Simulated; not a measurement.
Theory: DFT PBE, scalar-relativistic, plane waves, PAW. All cells share a 420 eV cutoff and Γ-centred k meshes spaced at most about 0.3 Å⁻¹ (about 0.25 or finer for metals, 2π included). No spin polarisation.

These are static total energies at zero pressure.

**Question.** Which of these relaxed structures of Cd3Cl2 is the lowest in energy?
A.

```
Cd Cl
1.0
     0.00000    5.42358    5.42358
     5.42358    0.00000    5.42358
     5.42358    5.42358    0.00000
Cd Cl
6 4
Direct
  0.44693 0.05307 0.05307
  0.05307 0.44693 0.44693
  0.44693 0.05307 0.44693
  0.05307 0.44693 0.05307
  0.44693 0.44693 0.05307
  0.05307 0.05307 0.44693
  0.38339 0.87220 0.87220
  0.87220 0.38339 0.87220
  0.87220 0.87220 0.38339
  0.87220 0.87220 0.87220
```

B.

```
Cd Cl
1.0
     3.70500    0.00000    0.00000
     1.04236    6.14791    0.00000
     1.51620    1.03297    6.67357
Cd Cl
3 2
Direct
  0.31509 0.17703 0.75990
  0.68491 0.82297 0.24010
  0.00000 0.50000 0.50000
  0.83115 0.84001 0.83111
  0.16885 0.15999 0.16889
```

C.

```
Cd Cl
1.0
     2.73605    1.57966   12.01188
    -2.73605    1.57966   12.01188
     0.00000   -3.15932   12.01188
Cd Cl
6 4
Direct
  0.36630 0.13370 0.75000
  0.13370 0.75000 0.36630
  0.75000 0.36630 0.13370
  0.25000 0.63370 0.86630
  0.86630 0.25000 0.63370
  0.63370 0.86630 0.25000
  0.29933 0.29933 0.29933
  0.20067 0.20067 0.20067
  0.79933 0.79933 0.79933
  0.70067 0.70067 0.70067
```

D.

```
Cd Cl
1.0
    -1.98870    3.05582    5.99839
     1.98870   -3.05582    5.99839
     1.98870    3.05582   -5.99839
Cd Cl
3 2
Direct
  0.50000 0.00000 0.50000
  0.11160 0.61160 0.50000
  0.88840 0.38839 0.50000
  0.74844 0.74844 0.00000
  0.25156 0.25156 0.00000
```

**Answer.** B. The next of these, C, lies 12 meV/atom higher. Forms: B P-1; C R-3c; A F-43m; D Immm. Counting Cl atoms around Cd (those within 1.25 times the shortest such distance or 1.15 times the sum of covalent radii; a plus sign parts nearer from farther groups; the shortest distance is added where it is long for a bond; a slash parts the counts of unlike sites): B has Cd 2 from 3.3 Å/3; C has Cd 2; A has Cd 2; D has Cd 2/4+4 from 3.6 Å. Origin: A, C and D, invented; B, invented, then shaken at random and relaxed again.

For metals, differences of a few meV/atom aren't resolved. No dispersion correction is applied, so the spacing and binding between layers, chains or molecules are poorly described (R-3c, Immm), and this can change margins and order among such cells. Cells relaxed within their symmetry can be saddle points. Some structure types and database cells were kept out of the candidates from the start, so a known form may be missing.
